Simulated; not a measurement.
An input:

```yaml
crystal:
  lattice:
    - [-2.5611066625, 2.5639672947, 1.4154321302]
    - [2.5639672947, -2.5611066625, 1.4154321302]
    - [2.5736817726, 2.5736817726, -1.4101928771]
  atoms:
    - { symbol: Ge, position: [0.9999145614, 8.54386e-05, 0.0] }
    - { symbol: Ge, position: [0.7500854386, 0.2499145614, 0.5] }
hamiltonian:
  xc: r2scan
  pseudopotentials:
    kind: paw
    paw:
      Ge: "pseudopotentials/Ge.paw"
basis:
  ecutwfc: 500
  fft_grid_basis: typed
kpoints:
  mp_grid: { grid: [21, 21, 14], shift: [0, 0, 0] }
magnetization:
  spin_polarized: false
scf:
  occupations: { method: fermi_dirac, width: 0.1 }
output:
  write_density: true
  write_potential: true
  elf: true
  volumetric_format: npy
```

and its output:

```
Engine: dft, x86_64-unknown-linux-gnu
Pseudopotentials: kind: paw
Pseudopotential: Ge, paw, valence charge 14, recommended cutoff 500 eV (meta_gga) 
Functional definition: r2SCAN
  parameter k0 = 0.174
  parameter k1 = 0.065
  parameter a1 = 4.9479
  exchange = r2scan_x(k0 = k0, k1 = k1, a1 = a1)
  correlation = r2scan_c
Crystal: 2 atoms, lattice volume = 37.361 Å³
Basis set: ecut = 500 eV, 941 PW (Γ), exchange–correlation on 120×120×120 points (64 copies of the dense FFT grid, shifted against one another)
Bands: 18, of which v1, the nominal top of the filled ones, is band 14 counted from 1 (13 counted from 0)
Symmetry: 4 space group operations
Space group: C2/c (ITA 15), of the structure as read, at distance tolerance 3.3e-5 Å
k-points: 1628 of 6174
Non-local potential: Ge, projectors of the file, l = 0: 2, l = 1: 2, l = 2: 3, l = 3: 1
PAW form: soft (Blöchl's): semilocal exchange-correlation on the pseudo side does not see the compensation charge
PAW frozen core: Ge, regenerated for the run's functional (the file was generated under x = pbe(κ = 0.804, μ = 0.2195149727645171), c = pbe(β = 0.06672455060314922))
PAW one-centre angular grid: Ge, 590 points (default); XC on 160 Gauss nodes
Initial density: superposition of atomic densities (neutral atoms: chi_scale 0, normalization atom), corrected by the library's trained network
Initial wavefunctions: pseudopotential atomic-orbital guess
Functional: x = r2scan, c = r2scan; τ floored in thin density (d = 2e-4 eV/Å³)
SCF iter   1: F=—  HF=-8605.069866 eV  |F-HF|=—  |Δ(HF+E_count)|=         —  Δρ=7.05e-3  dr2=5.81e-3  dr2_τ=1.74e-3  ethr=1.77e-3  ⟨swp⟩=5.4  Hψ=121373  notcnv=0
SCF iter   2: F=—  HF=-8605.095553 eV  |F-HF|=—  |Δ(HF+E_count)|=   2.57e-2  Δρ=2.62e-3  dr2=1.15e-3  dr2_τ=2.28e-5  ethr=2.07e-5  ⟨swp⟩=2.0  Hψ=71632  notcnv=0
SCF iter   3: F=—  HF=-8605.096180 eV  |F-HF|=—  |Δ(HF+E_count)|=   6.26e-4  Δρ=1.71e-3  dr2=5.89e-4  dr2_τ=7.20e-6  ethr=4.10e-6  ⟨swp⟩=1.0  Hψ=29304  notcnv=0
SCF iter   4: F=—  HF=-8605.096526 eV  |F-HF|=—  |Δ(HF+E_count)|=   3.46e-4  Δρ=4.93e-4  dr2=7.03e-5  dr2_τ=7.67e-7  ethr=2.10e-6  ⟨swp⟩=2.0  Hψ=35825  notcnv=0
SCF iter   5: F=—  HF=-8605.096564 eV  |F-HF|=—  |Δ(HF+E_count)|=   3.85e-5  Δρ=8.88e-5  dr2=2.97e-6  dr2_τ=1.43e-8  ethr=2.51e-7  ⟨swp⟩=2.0  Hψ=35851  notcnv=0
SCF iter   6: F=-8605.096566 eV  HF=-8605.096566 eV  |F-HF|=1.22e-10  |Δ(HF+E_count)|=   1.28e-6  Δρ=7.32e-6  dr2=2.45e-8  dr2_τ=1.69e-10  ethr=3.57e-10  ⟨swp⟩=1.0  Hψ=72035  notcnv=0
SCF 1 converged in 6 iterations: F = -8605.096566 eV  dr2 = 2.45e-8
SCF converged after 6 iterations
Free energy (F): -8605.096566 eV
Harris-Foulkes:  -8605.096566 eV  (|F-HF|=1.22e-10)
Internal energy: -8605.071678 eV  (E = F + TS)
E sigma→0 (E₀):  -8605.084122 eV
Entropy (-TS):   -0.024888 eV (-12.444 meV/atom)
Fermi energy:    10.945398 eV
--- Per-component energies (eV) ---
  E_band       = -243.793716
  E_kinetic    = 221.026782
  E_local      = -4305.616790  (includes V_loc(G=0)·N_el)
  E_nonlocal   = 835.864061
  E_hartree    = 1888.167920
  E_xc         = -138.220999
  E_vxc        = -136.048262  (∫ρ·V_xc dr)
  E_paw        = -4063.916091  (= ΣΔE_a)
  E_vpaw       = -643.106364  (= ΣTr[D̂ρ^β])
  E_aug_tail   = 0.000030  (compensation charges beyond the density's cutoff)
  E_vtau       = 7.759964  (kinetic-family band-sum trace: ∫τ·v_τ [+ j·A + Jᵃ·Aᵃ] dr)
  E_ewald      = -3040.205059
  E_core_change = -2.171532  (= ΣΔE_core)
  E_smearing   = -0.024888  (= −TS)
  E_closure    = 0.000000  (closes the sum)
  Σ components = -8605.096566   (vs F -8605.096566, Δ=0.00e0)
--- Band table (eV; the first three rows and the last of 1628) ---
  k-point 0: bands = ["-14.4796", "-14.4250", "-14.3968", "-14.3923", "-14.2902", "-14.2898", "-14.2835", "-14.2830", "-14.2090", "-14.1423", "-2.9142", "6.9895", "8.4576", "8.5494", "14.7735", "18.9936", "19.0261", "19.1812"]
  k-point 1: bands = ["-14.4768", "-14.4257", "-14.3944", "-14.3941", "-14.2911", "-14.2884", "-14.2825", "-14.2818", "-14.2108", "-14.1453", "-2.8549", "6.3174", "8.6142", "9.0100", "15.0610", "18.1418", "18.7299", "19.3240"]
  k-point 2: bands = ["-14.4685", "-14.4276", "-14.3995", "-14.3865", "-14.2953", "-14.2838", "-14.2801", "-14.2784", "-14.2161", "-14.1539", "-2.6773", "5.1846", "8.8081", "9.8087", "15.8975", "16.9967", "17.9877", "19.1810"]
  k-point 1627: bands = ["-14.4330", "-14.4330", "-14.3055", "-14.3055", "-14.2873", "-14.2873", "-14.2851", "-14.2851", "-14.2794", "-14.2794", "1.7556", "1.7556", "4.8872", "4.8872", "17.0980", "17.0980", "22.6446", "22.6446"]
```

Command:

```sh
dft run input.yaml --threads 1 --pin off --max-ram 3584MiB --backend cpu --events-out ev --progress --plain --runs-dir out
```

On 1 thread of Intel(R) Xeon(R) Platinum 8259CL CPU @ 2.50GHz (Skylake/Cascade Lake) (shared host) this took about 160 s of wall time and 150 s of CPU time.
